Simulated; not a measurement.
## What a trial cell of Te3W relaxes into

Level of theory: DFT PBE, scalar-relativistic, plane waves, PAW. Cutoff 420 eV, Γ-centred k mesh, Gaussian smearing, no spin polarisation in the final step.

A relaxed cell is given with its space group left out.

```xyz
4
Lattice="4.5708 0.0000 0.0000 0.0000 4.5708 0.0000 0.0000 0.0000 4.5708" Properties=species:S:1:pos:R:3 pbc="T T T"
Te    0.0000    2.2854    2.2854
Te    2.2854    0.0000    2.2854
Te    2.2854    2.2854    0.0000
W     0.0000    0.0000    0.0000
```

The zero of energy is the elements' standard structures at the same level; no fitted shifts are applied.

Task: What space group does it have?

Result: Pm-3m (No. 221). Conventional cell: a = 4.571 Å. Around Te lie 4 W at 3.23 Å and 8 Te at 3.23 Å; W is coordinated by 12 Te at 3.23 Å.

Task: What is its formation energy per atom?

Result: 1.27 eV/atom.

Task: Is it a metal?

Result: Yes, bands cross the Fermi level on the 10×10×10 mesh.

The final run used a 10×10×10 mesh on its 4-atom cell and 0.10 eV smearing. The k mesh leaves about 4 meV/atom of noise in metals. Spin–orbit coupling is left out. The cell came from a trial start, so Te3W may not exist in this structure.

Cost: 3 runs of about 0.85 core-minutes in all, on Arm Neoverse V2 (shared hosts).